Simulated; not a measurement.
Method: DFT PBE, scalar-relativistic, plane waves, PAW. Settings: cutoff 420 eV, Γ-centred meshes spaced at most about 0.3 Å⁻¹, and about 0.25 Å⁻¹ or finer for metals (2π included), Gaussian smearing. No spin polarisation.

All energies are static (0 K, no zero-point motion).

**Question.** Which of these relaxed structures of Ba2C is the lowest in energy?
1.

```
CELL_PARAMETERS angstrom
3.71250 0.00000 0.00000
0.00000 8.83169 0.00000
0.00000 0.00000 7.15666
ATOMIC_POSITIONS crystal
Ba 0.00000 0.92382 0.03661
Ba 0.00000 0.07618 0.53661
Ba 0.00000 0.34023 0.94186
Ba 0.00000 0.65977 0.44186
C 0.50000 0.86267 0.35486
C 0.50000 0.13733 0.85486
```

2.

```
CELL_PARAMETERS angstrom
2.08620 1.20447 7.50341
-2.08620 1.20447 7.50341
0.00000 -2.40894 7.50341
ATOMIC_POSITIONS crystal
Ba 0.73345 0.73345 0.73345
Ba 0.26655 0.26655 0.26655
C 0.00000 0.00000 0.00000
```

3.

```
CELL_PARAMETERS angstrom
4.45975 0.00000 0.00000
0.00000 4.45975 0.00000
0.00000 0.00000 5.22297
ATOMIC_POSITIONS crystal
Ba 0.00000 0.00000 0.00000
Ba 0.50000 0.50000 0.50000
C 0.00000 0.00000 0.50000
```

**Answer.** 2. The next of these, cell 1, lies 132 meV/atom higher. Forms: cell 2 anti-cadmium chloride type, R-3m; cell 1 Pmc2_1; cell 3 P4/mmm. Counting C atoms around Ba (those within 1.25 times the shortest such distance or 1.15 times the sum of covalent radii; a slash parts the counts of unlike sites): cell 2 has Ba 3; cell 1 has Ba 2/4; cell 3 has Ba 2/4. All come from invented guesses. Even the lowest of the cells shown lies +0.56 eV/atom against the elements.

Cells relaxed within their symmetry can be saddle points. Some structure types and database cells were kept out of the candidates from the start, so a known form may be missing.
